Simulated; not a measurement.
# NaI: a single-point run

Wanted: a converged single-point run for NaI, and a check of what comes out. The structure is shown as the input types it. The cell is built on a prototype (CsCl type) and needn't be the phase found in nature.

Program: an electronic-structure code. Level of theory: density functional or hybrid calculation with the settings of its input, plane waves (as first typed). These are calculated values, not measurements.

4 further runs of the same task are left out: 4 that didn't finish.

## 1. The starting structure

Symmetry: Pm-3m, No. 221, cubic system. Conventional cell: a = 4.041 Å, b = 4.041 Å, c = 4.041 Å, α = 90.00°, β = 90.00°, γ = 90.00°. Around Na (site symmetry m-3m) lie 8 I at 3.50 Å. I (site symmetry m-3m) is surrounded by 8 Na at 3.50 Å.

Coordinates:

```cif
data_structure
_symmetry_space_group_name_H-M 'Pm-3m'
_symmetry_Int_Tables_number 221
_cell_length_a 4.0405
_cell_length_b 4.0405
_cell_length_c 4.0405
_cell_angle_alpha 90.000
_cell_angle_beta 90.000
_cell_angle_gamma 90.000
_cell_volume 65.97
loop_
_atom_site_label
_atom_site_type_symbol
_atom_site_symmetry_multiplicity
_atom_site_Wyckoff_symbol
_atom_site_fract_x
_atom_site_fract_y
_atom_site_fract_z
_atom_site_occupancy
Na1 Na 1 a 0.00000 0.00000 0.00000 1
I1 I 1 b 0.50000 0.50000 0.50000 1
```

## 2. Input and run

File input.yaml:

```yaml
crystal:
  lattice:
    - [4.0405366932, 0.0, 0.0]
    - [0.0, 4.0405366932, 0.0]
    - [0.0, 0.0, 4.0405366932]
  atoms:
    - { symbol: Na, position: [0.0, 0.0, 0.0] }
    - { symbol: I, position: [0.5, 0.5, 0.5] }
kpoints:
  mp_grid: { grid: [4, 4, 4] }
hamiltonian:
  xc: pbesol
scf:
  occupations: { method: fixed }
  n_extra_bands: 4
  convergence: { dr2_threshold: 1.0 }
  max_iter: 65
output:
  forces: true
  stress: true
  eigenvalues: true
```

The run is started by

```sh
> dft run input.yaml --threads 4 --pin off --max-ram 3686MiB --backend cpu --events-out ev --progress --plain --runs-dir out
```

**Question.** How will this run end, and is anything wrong with its input?

The run converged and reported no error, with warnings (force scf threshold loose, stress scf threshold loose). Its log warns: «scf.convergence.dr2_threshold = 1e0 eV is looser than this run's default, which is 1e-7 eV or tighter. The error in the forces grows as the threshold's square root ...»

The threshold asked is loose, but the program put off the close and ended at dr2 = 2.8e-9, so little accuracy was lost here.

To check: delete scf.convergence.dr2_threshold (the default then holds).

Timing: of two timed runs behind this (inputs of 2 atoms), the shorter took 0.45 s of wall time and the longer 0.49 s, on 4 threads of Arm Neoverse V1. Among them: PBEsol single point, 0.45 s. The hosts were shared, and the program was a development build.
